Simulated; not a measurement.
**Two states of Co$_{3}$C$_{2}$**

```xyz
5
Lattice="2.8682 -0.0043 -0.0067 -0.0066 4.4031 -0.0137 -0.0101 -0.0134 4.3298" Properties=species:S:1:pos:R:3 pbc="T T T"
Co    0.0324    1.5040    1.1156
Co    2.8445    2.8618    3.1995
Co    1.4000    3.6957    1.0229
C     0.0085    0.0035    0.0220
C     1.4371    2.2127    2.1457
```

Single point with r2SCAN, with U_eff = 3.87 eV on Co d (all-electron-ortho-atomic projectors). Cutoff 500 eV, PAW datasets, 6×4×4 (shifted by 0.5, 0, 0 steps) k mesh, fermi-dirac filling (width 0.1 eV).

State A: Co1 up, Co2 down, Co3 up (collinear spin). State B: Co1 up, Co2 up, Co3 down (collinear spin).

Q: Compare the two self-consistent states.

A: State A is lower by 17.1 meV an atom at zero smearing; in free energy at this smearing B lies +17.9 meV an atom from A.

```tsv
state	free energy (meV/atom)	largest moment in a small sphere (μB)	net moment (μB/cell)	gap on mesh (eV)	pressure (GPa)	largest force (eV/Å)
A	0.0	1.63	1.51	metal	10.2	1.78
B	17.9	1.64	1.85	metal	9.7	0.98
```

Origin: a cell with a point defect, so it need not be a known compound. Caveats: the k mesh is coarse if the cell is a metal; atoms or cell far from equilibrium.

Run times: of two timed runs behind this (inputs of 5 atoms), the shorter took 2 min of wall time and the longer 3.2 min, on one thread (processor not recorded). The program was a development build.
